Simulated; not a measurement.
# CeO2 (fluorite): a single-point run

Aim: a sound single-point run of CeO2 (fluorite). The structure is shown as the input types it.

Program: an electronic-structure code. Level of theory: DFT PBE, scalar-relativistic, plane waves, PAW. These are calculated values, not measurements.

### 1 The structure to begin with

The structure is cubic, space group Fm-3m (No. 225). The conventional cell has a = 5.464 Å, b = 5.464 Å, c = 5.464 Å, α = 90.00°, β = 90.00°, γ = 90.00°. Ce (site symmetry m-3m) has 8 O at 2.37 Å as nearest neighbours. O (site symmetry -43m) is surrounded by 4 Ce at 2.37 Å.

As a file:

```xyz
3
Lattice="0.0000 2.7321 2.7321 2.7321 0.0000 2.7321 2.7321 2.7321 0.0000" Properties=species:S:1:pos:R:3 pbc="T T T"
Ce    0.0000    0.0000    0.0000
O     1.3661    1.3661    1.3661
O     4.0982    4.0982    4.0982
```

### 2 The calculation

Contents of input.yaml:

```yaml
crystal:
  lattice:
    - [0.0, 2.7321286399, 2.7321286399]
    - [2.7321286399, 0.0, 2.7321286399]
    - [2.7321286399, 2.7321286399, 0.0]
  atoms:
    - { symbol: Ce, position: [0.0, 0.0, 0.0] }
    - { symbol: O, position: [0.25, 0.25, 0.25] }
    - { symbol: O, position: [0.75, 0.75, 0.75] }
basis:
  ecutwfc: 420
  ecutrho_ratio: 4
kpoints:
  mp_grid: { grid: [1, 1, 1] }
hamiltonian:
  xc: pbe
scf:
  occupations: { method: gaussian, width: 0.05 }
  max_iter: 60
output:
  forces: true
  stress: true
```

Run with:

```bash
$ dft run input.yaml --threads 2 --pin off --max-ram 3072MiB --backend cpu --events-out ev --progress --plain --runs-dir out
```

Q: Will this input give a usable result? If not, why, and what should change?

The run converged and reported no error. It gives a pressure of -41 GPa, which is large.

In the input, kpoints.mp_grid.grid is [1, 1, 1]. One k-point can't sample the Brillouin zone of so small a cell.

The test: set kpoints.mp_grid.grid to [12, 12, 12].

Run time: one of the runs behind this, the PBE single point (3 atoms in its input), took 3.5 s of wall time on 2 threads of Arm Neoverse N1, with a peak memory of 0.35 GiB. The host was shared, so the time is rough. The program was a development build.
